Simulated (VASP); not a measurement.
# Si14Ni3H (an interface model) in VASP: relaxation of the atoms with PBE

Aim: the relaxation of the atoms of Si14Ni3H (an interface model) with PBE.

Everything below comes from runs of VASP 6.6.1. Logs are shortened: lines on timing, memory, paths and dates and some standing lists are left out, and cuts for length are marked.

### Step 1. The crystal as given

The cell holds a interface, 18 atoms: a = 3.867 Å, b = 3.867 Å, c = 33.735 Å, α = 90.00°, β = 90.00°, γ = 120.00°.

The cell was built by a generator and needn't be a form met in nature.

### Step 2. Relaxation of the atoms, PBE

INCAR

```
PREC = Accurate
ENCUT = 520
EDIFF = 1E-6
ISMEAR = 1
SIGMA = 0.1
LREAL = False
LASPH = True
NELM = 120
ALGO = Normal
ISIF = 2
LWAVE = False
LCHARG = False
LDIPOL = True
IDIPOL = 3
DIPOL = 0.5 0.5 0.530
GGA = PE
IBRION = 2
NSW = 90
EDIFFG = -0.02
KPAR = 4
```

KPOINTS

```
Automatic mesh
0
Gamma
  10 10 1
```

POSCAR

```
Si14Ni3H
1.0
    3.8668983000      0.0000000000      0.0000000000
   -1.9334491000      3.3488322000      0.0000000000
    0.0000000000      0.0000000000     33.7346125700
Si Ni H
14 3 1
Direct
    0.0000000000      0.0000000000      0.2223235800
    0.6666670000      0.3333330000      0.2457218400
    0.6666670000      0.3333330000      0.3159165900
    0.3333330000      0.6666670000      0.3393148400
    0.3333330000      0.6666670000      0.4095096000
    0.0000000000      0.0000000000      0.4329078500
    0.0000000000      0.0000000000      0.5030996300
    0.6666670000      0.3333330000      0.5264978800
    0.6666670000      0.3333330000      0.5917128000
    0.0000000000      1.0000000000      0.6378008600
    0.3333340000      0.6666660000      0.6838859300
    0.6666670000      0.3333330000      0.7299710000
    0.0000000000      1.0000000000      0.7760560600
    0.3333340000      0.6666660000      0.8221411300
    0.3333340000      0.6666660000      0.6147553300
    0.0000000000      1.0000000000      0.7069254700
    0.6666670000      0.3333330000      0.7990986000
    0.0000000000      0.0000000000      0.1778588700
```

Potentials or basis: VASP PAW PBE potentials, release 64 (Si, Ni, H).

Run with:

```sh
$ cat potpaw_PBE.64/Si/POTCAR potpaw_PBE.64/Ni/POTCAR potpaw_PBE.64/H/POTCAR > POTCAR
$ mpirun -np 4 vasp_std > vasp.out
```

OUTCAR:

```text
PREC = Accurate
   ENCUT = 520
   EDIFF = 1E-6
   ISMEAR = 1
   LREAL = False
   LASPH = True
   NELM = 120
   ISIF = 2
   GGA = PE
   IBRION = 2
   NSW = 90
   EDIFFG = -0.02

 ion  position               nearest neighbor table
   1  0.000  0.000  0.222-  18 1.50   2 2.37   2 2.37   2 2.37
   2  0.667  0.333  0.246-   1 2.37   1 2.37   1 2.37   3 2.37
   3  0.667  0.333  0.316-   4 2.37   4 2.37   4 2.37   2 2.37
   4  0.333  0.667  0.339-   3 2.37   3 2.37   3 2.37   5 2.37
   5  0.333  0.667  0.410-   6 2.37   6 2.37   6 2.37   4 2.37
   6  0.000  0.000  0.433-   7 2.37   5 2.37   5 2.37   5 2.37
   7  0.000  0.000  0.503-   6 2.37   8 2.37   8 2.37   8 2.37
   8  0.667  0.333  0.526-   9 2.20   7 2.37   7 2.37   7 2.37
   9  0.667  0.333  0.592-   8 2.20  15 2.36  15 2.36  15 2.36  10 2.72  10 2.72  10 2.72
  10  0.000  0.000  0.638-  16 2.33  15 2.36  15 2.36  15 2.36  11 2.72  11 2.72  11 2.72   9 2.72
                             9 2.72   9 2.72
  11  0.333  0.667  0.684-  15 2.33  16 2.36  16 2.36  16 2.36  12 2.72  10 2.72  10 2.72  12 2.72
                            12 2.72  10 2.72
  12  0.667  0.333  0.730-  17 2.33  16 2.36  16 2.36  16 2.36  13 2.72  11 2.72  13 2.72  13 2.72
                            11 2.72  11 2.72
  13  0.000  0.000  0.776-  16 2.33  17 2.36  17 2.36  17 2.36  12 2.72  14 2.72  14 2.72  12 2.72
                            12 2.72  14 2.72
  14  0.333  0.667  0.822-  17 2.36  17 2.36  17 2.36  13 2.72  13 2.72  13 2.72
  15  0.333  0.667  0.615-  11 2.33   9 2.36   9 2.36   9 2.36  10 2.36  10 2.36  10 2.36
  16  0.000  0.000  0.707-  10 2.33  13 2.33  11 2.36  11 2.36  11 2.36  12 2.36  12 2.36  12 2.36

  17  0.667  0.333  0.799-  12 2.33  14 2.36  13 2.36  14 2.36  14 2.36  13 2.36  13 2.36
  18  0.000  0.000  0.178-   1 1.50

  LATTYP: Found a hexagonal cell.
 ALAT       =     3.8668983000
 C/A-ratio  =     8.7239461586

  Lattice vectors:

 A1 = (   3.8668983000,   0.0000000000,   0.0000000000)
 A2 = (  -1.9334491000,   3.3488322000,   0.0000000000)
 A3 = (   0.0000000000,   0.0000000000,  33.7346125700)

Analysis of symmetry for initial positions (statically):
=====================================================================
 Subroutine PRICEL returns:
 Original cell was already a primitive cell.

 Routine SETGRP: Setting up the symmetry group for a
 hexagonal supercell.

 Subroutine GETGRP returns: Found  6 space group operations
 (whereof  6 operations were pure point group operations)
 out of a pool of 24 trial point group operations.

The static configuration has the point symmetry C_3v.

Analysis of symmetry for dynamics (positions and initial velocities):
=====================================================================
 Subroutine PRICEL returns:
 Original cell was already a primitive cell.

 Routine SETGRP: Setting up the symmetry group for a
 hexagonal supercell.

 Subroutine GETGRP returns: Found  6 space group operations
 (whereof  6 operations were pure point group operations)
 out of a pool of 24 trial point group operations.

The dynamic configuration has the point symmetry C_3v.

 Subroutine INISYM returns: Found  6 space group operations
 (whereof  6 operations are pure point group operations),
 and found     1 'primitive' translations

----------------------------------------------------------------------------------------

                                     Primitive cell

  volume of cell :     436.8495

  direct lattice vectors                    reciprocal lattice vectors
     3.866898300  0.000000000  0.000000000     0.258605198  0.149305775  0.000000000
    -1.933449100  3.348832200  0.000000000     0.000000000  0.298611558  0.000000000
     0.000000000  0.000000000 33.734612570     0.000000000  0.000000000  0.029643145

  length of vectors
     3.866898300  3.866898308 33.734612570     0.298611558  0.298611558  0.029643145

  position of ions in fractional coordinates (direct lattice)
     0.000000000  0.000000000  0.222323580
     0.666667000  0.333333000  0.245721840
     0.666667000  0.333333000  0.315916590
     0.333333000  0.666667000  0.339314840
     0.333333000  0.666667000  0.409509600
     0.000000000  0.000000000  0.432907850
[... 10 lines left out ...]
     0.666667000  0.333333000  0.799098600
     0.000000000  0.000000000  0.177858870

  ion indices of the primitive-cell ions
   primitive index   ion index
                 1           1
[... 73 lines left out ...]
   LNONCOLLINEAR =      F non collinear calculations
   LSORBIT =      F    spin-orbit coupling
   LASPH  =      T    aspherical Exc in radial PAW
   ENCUT  =  520.0 eV  38.22 Ry    6.18 a.u.   7.19  7.19 62.72*2*pi/ulx,y,z
   NELM   =    120;   NELMIN=  2; NELMDL= -5     # of ELM steps
   EDIFF  = 0.1E-05   stopping-criterion for ELM
   LREAL  =      F    real-space projection
   EDIFFG = -.2E-01   stopping-criterion for IOM
   NSW    =     90    number of steps for IOM
   IBRION =      2    ionic relax: 0-MD 1-quasi-New 2-CG
   NFREE  =      1    steps in history (QN), initial steepest desc. (CG)
   ISIF   =      2    stress and relaxation
   ISYM   =      2    0-nonsym 1-usesym 2-fastsym
   POTIM  = 0.5000    time-step for ionic-motion
   TEBEG  =    0.0;   TEEND  =   0.0 temperature during run
   PSTRESS=    0.0 pullay stress
   NELECT =      87.0000    total number of electrons
   NUPDOWN=      -1.0000    fix difference up-down
   EMIN   =  10.00;   EMAX   =-10.00  energy-range for DOS
   EFERMI =   0.00;   METHOD = LEGACY
   ISMEAR =     1;   SIGMA  =   0.10  broadening in eV -4-tet -1-fermi 0-gaus
   EFERMI_NEDOS =   21; number of points for ismear=-14 and -15
   IALGO  =     38    algorithm
   IMIX   =      4    mixing-type and parameters
     AMIX     =   0.40;   BMIX     =  1.00
     AMIX_MAG =   1.60;   BMIX_MAG =  1.00
  volume/ion in A,a.u.               =      24.27       163.78
  Fermi-wavevector in a.u.,A,eV,Ry     =   0.956028  1.806631 12.435583  0.913990
  Thomas-Fermi vector in A             =   2.084919
   LORBIT       =      0    0 simple, 1 ext, 2 COOP (PROOUT), +10 PAW based schemes
   GGA     = PE    functional components
   LHFCALC =     F    Hartree Fock is set to
   AEXX    =    0.0000 exact exchange contribution
   IVDW    =     0    specifies the selected vdW correction
   LEPSILON=     F    determine dielectric tensor
   LRPA    =     F    only Hartree local field effects (RPA)
 conjugate gradient relaxation of ions
 non-spin polarized calculation
 Methfessel and Paxton  Order N= 1 SIGMA  =   0.10
  energy-cutoff  :      520.00
  volume of cell :      436.85
 maximum number of plane-waves:     11823
 NGX is ok and might be reduce to    30
   NGX = 15   NGY = 15   NGZ =125

--------------------------------------- Ionic step        1  -------------------------------------------

 number of electron      86.9999997 magnetization

 Free energy of the ion-electron system (eV)
  ---------------------------------------------------
  ext. energy  EPLUGINS =         0.00000000
  ---------------------------------------------------
  free energy    TOTEN  =       -97.42026818 eV

  energy without entropy =      -97.42353324  energy(sigma->0) =      -97.42135653

------------------------ aborting loop because EDIFF is reached ----------------------------------------

  FORCE on cell =-STRESS in cart. coord.  units (eV):
  Direction    XX          YY          ZZ          XY          YZ          ZX
  --------------------------------------------------------------------------------------
  -------------------------------------------------------------------------------------
  Total       -3.9677806     -3.9677807      2.5326279     -0.0000001      0.0000000      0.0000000
  in kB      -14.5521234    -14.5521238      9.2885966     -0.0000002      0.0000000      0.0000000
  external PRESSURE =      -6.6052169 kB  Pullay stress =       0.0000000 kB
[... 33 lines left out ...]
  FREE ENERGIE OF THE ION-ELECTRON SYSTEM (eV)
  ---------------------------------------------------
  free  energy   TOTEN  =       -97.4202681781 eV

  energy  without entropy=      -97.4235332423  energy(sigma->0) =      -97.42135653

 dipolmoment           0.000000      0.000000     -0.021277 electrons x Angstroem

--------------------------------------- Ionic step        2  -------------------------------------------

 number of electron      87.0000021 magnetization

------------------------ aborting loop because EDIFF is reached ----------------------------------------
[... 93 lines left out ...]
  FREE ENERGIE OF THE ION-ELECTRON SYSTEM (eV)
  ---------------------------------------------------
  free  energy   TOTEN  =       -97.6224855028 eV

  energy  without entropy=      -97.6231017081  energy(sigma->0) =      -97.62269090

 vacuum level on the upper side and lower side of the slab       (xc-potential included)         0.002        -0.262

[... ionic steps 4 to 22 ...]

--------------------------------------- Ionic step       23  -------------------------------------------

 number of electron      87.0000010 magnetization

------------------------ aborting loop because EDIFF is reached ----------------------------------------
[... 99 lines left out ...]
--------------------------------------- Ionic step       25  -------------------------------------------

 number of electron      87.0000002 magnetization

 dipolmoment           0.000000      0.000000      0.017409 electrons x Angstroem

 Free energy of the ion-electron system (eV)
  ---------------------------------------------------
  ext. energy  EPLUGINS =         0.00000000
  ---------------------------------------------------
  free energy    TOTEN  =       -97.68777682 eV

  energy without entropy =      -97.68881020  energy(sigma->0) =      -97.68812128

 E-fermi :   3.4519     XC(G=0):  -7.2776

 val. band max:        3.4518640990   @ k =   0.4000   0.2000   0.0000
 cond. band min:       3.5339422198   @ k =   0.1000   0.0000   0.0000
 fundamental gap:      0.0820781208
 Fermi energy:         3.4518936855

 k-point     1 :       0.0000    0.0000    0.0000
  band No.  band energies     occupation
      1      -9.7380      2.00000
      2      -8.8261      2.00000
      3      -8.5638      2.00000
      4      -8.1731      2.00000
      5      -7.6652      2.00000
      6      -7.2941      2.00000
[... 773 lines left out ...]
     52       6.4053      0.00000
     53       6.6543      0.00000

------------------------ aborting loop because EDIFF is reached ----------------------------------------

 vacuum level on the upper side and lower side of the slab       (xc-potential included)        -0.098        -0.344

  FORCE on cell =-STRESS in cart. coord.  units (eV):
  Direction    XX          YY          ZZ          XY          YZ          ZX
  --------------------------------------------------------------------------------------
  -------------------------------------------------------------------------------------
  Total       -2.3884057     -2.3884058      0.2409900     -0.0000000      0.0000000      0.0000000
  in kB       -8.7596514     -8.7596516      0.8838484     -0.0000001      0.0000000      0.0000000
  external PRESSURE =      -5.5451515 kB  Pullay stress =       0.0000000 kB
[... 33 lines left out ...]
  FREE ENERGIE OF THE ION-ELECTRON SYSTEM (eV)
  ---------------------------------------------------
  free  energy   TOTEN  =       -97.6877768180 eV

  energy  without entropy=      -97.6888101992  energy(sigma->0) =      -97.68812128

 reached required accuracy - stopping structural energy minimisation

 vacuum level on the upper side and lower side of the slab         7.794         7.544
```

Run time: 42 min. Hardware: 4 MPI ranks of Intel Xeon 6975P-C (Granite Rapids), shared host; peak memory 0.75 GiB.

What came out:

* Free energy: -97.6878 eV
* Energy gained by relaxing: 14.9 meV/atom
* Ionic steps: 25
* Largest force after relaxing: 0.018 eV/Å
* Band gap on the k mesh: none (metal or under the smearing width)

Forces on the atoms (eV/Å):
```
Si   0.000  0.000 -0.018
Si   0.000  0.000 -0.011
Si   0.000  0.000  0.016
Si   0.000  0.000  0.010
Si   0.000  0.000  0.004
Si   0.000  0.000  0.003
Si   0.000  0.000 -0.011
Si   0.000  0.000 -0.004
Si   0.000  0.000  0.006
Si   0.000  0.000  0.003
Si   0.000  0.000 -0.003
Si   0.000  0.000  0.002
Si   0.000  0.000  0.001
Si   0.000  0.000  0.002
Ni   0.000  0.000 -0.001
Ni   0.000  0.000  0.010
Ni   0.000  0.000  0.000
H    0.000  0.000 -0.008
```

The path:
| step | energy change (eV) | largest force (eV/Å) | pressure (GPa) |
| --- | --- | --- | --- |
| 1 | 0.0000 | 1.9460 | -0.66 |
| 2 | -0.2018 | 0.5137 | -0.76 |
| 3 | -0.2022 | 0.5297 | -0.78 |
| 4 | -0.2405 | 0.2996 | -0.65 |
| 5 | -0.2502 | 0.3335 | -0.57 |
| 6 | -0.2586 | 0.1289 | -0.54 |
| 7 | -0.2587 | 0.1656 | -0.55 |
| 8 | -0.2625 | 0.0943 | -0.48 |
| 9 | -0.2626 | 0.0997 | -0.48 |
| 10 | -0.2650 | 0.0543 | -0.44 |
| 11 | -0.2653 | 0.0465 | -0.43 |
| 12 | -0.2658 | 0.0319 | -0.40 |
| 13 | -0.2659 | 0.0327 | -0.41 |
| 14 | -0.2661 | 0.0271 | -0.43 |
| 15 | -0.2661 | 0.0397 | -0.42 |
| 16 | -0.2663 | 0.0317 | -0.42 |
| 17 | -0.2663 | 0.0653 | -0.43 |
| 18 | -0.2663 | 0.0528 | -0.43 |
| 19 | -0.2664 | 0.0469 | -0.44 |
| 20 | -0.2666 | 0.0293 | -0.45 |
| 21 | -0.2667 | 0.0543 | -0.49 |
| 22 | -0.2667 | 0.0327 | -0.48 |
| 23 | -0.2670 | 0.0261 | -0.49 |
| 24 | -0.2672 | 0.0446 | -0.52 |
| 25 | -0.2675 | 0.0178 | -0.55 |

Final structure:
```
Si Ni H
1.0
     3.86690    0.00000    0.00000
    -1.93345    3.34883    0.00000
     0.00000    0.00000   33.73461
Si Ni H
14 3 1
Direct
  0.00000 0.00000 0.22224
  0.66667 0.33333 0.24473
  0.66667 0.33333 0.31471
  0.33333 0.66667 0.33805
  0.33333 0.66667 0.40820
  0.00000 0.00000 0.43154
  0.00000 0.00000 0.50184
  0.66667 0.33333 0.52491
  0.66667 0.33333 0.59469
  0.00000 0.00000 0.63629
  0.33333 0.66667 0.68599
  0.66667 0.33333 0.73021
  0.00000 0.00000 0.77879
  0.33333 0.66667 0.82030
  0.33333 0.66667 0.61864
  0.00000 0.00000 0.70801
  0.66667 0.33333 0.79868
  0.00000 0.00000 0.17766
```

Levels at points of the mesh, in eV from the Fermi level:
```csv
k point,band 41,band 42,band 43,band 44,band 45,band 46,band 47,band 48
"(0.00, 0.00, 0.00)",0.52,0.52,0.89,1.18,1.34,1.56,1.58,1.58
"(0.50, 0.00, 0.00)",-1.76,-1.63,-1.54,-0.70,0.15,0.47,0.53,0.90
```

Spin polarisation is off, so any magnetic state and its effect on volume and gap are missing.
